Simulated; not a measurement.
# LaZn5: the cost of one run

Method: DFT PBE, scalar-relativistic, plane waves, PAW.

### 1 The structure to begin with

It takes space group P6/mmm (No. 191, hexagonal). The conventional cell has a = 5.495 Å, b = 5.495 Å, c = 4.253 Å, α = 90.00°, β = 90.00°, γ = 120.00°. Around La (site symmetry 6/mmm) lie 18 Zn at 3.17 to 3.47 Å. Zn (site symmetry -6m2) has 6 Zn at 2.65 Å as nearest neighbours. Zn (site symmetry mmm) has 8 Zn at 2.65 to 2.75 Å as nearest neighbours.

Structure file:

```
La Zn
1.0
     5.49549    0.00000    0.00000
    -2.74774    4.75923    0.00000
     0.00000    0.00000    4.25303
La Zn
1 5
Cartesian
  0.0000 0.0000 0.0000
  0.0000 3.1728 0.0000
  2.7477 1.5864 0.0000
  2.7477 0.0000 2.1265
  1.3739 2.3796 2.1265
  -1.3739 2.3796 2.1265
```

### 2 The first run (PBE, 6×6×4 mesh)

The input, input.yaml:

```yaml
crystal:
  lattice:
    - [5.4954864, 0.0, 0.0]
    - [-2.7477432, 4.75923082, 0.0]
    - [0.0, 0.0, 4.2530286]
  atoms:
    - { symbol: La, position: [0.0, 0.0, 0.0] }
    - { symbol: Zn, position: [0.3333333333, 0.6666666667, 0.0] }
    - { symbol: Zn, position: [0.6666666667, 0.3333333333, 0.0] }
    - { symbol: Zn, position: [0.5, 0.0, 0.5] }
    - { symbol: Zn, position: [0.5, 0.5, 0.5] }
    - { symbol: Zn, position: [0.0, 0.5, 0.5] }
basis:
  ecutwfc: 420
kpoints:
  mp_grid: { grid: [6, 6, 4] }
hamiltonian:
  xc: pbe
scf:
  occupations: { method: gaussian, width: 0.1 }
output:
  forces: true
  stress: true
  eigenvalues: true
```

Started as:

```sh
dft run input.yaml --threads 8 --pin off --max-ram 14336MiB --backend cpu --events-out ev --progress --plain --runs-dir out
```

What time and memory should one allow on 8 threads of Arm Neoverse V1, shared host?

About 1.2 s, with a peak of 0.6 GiB.
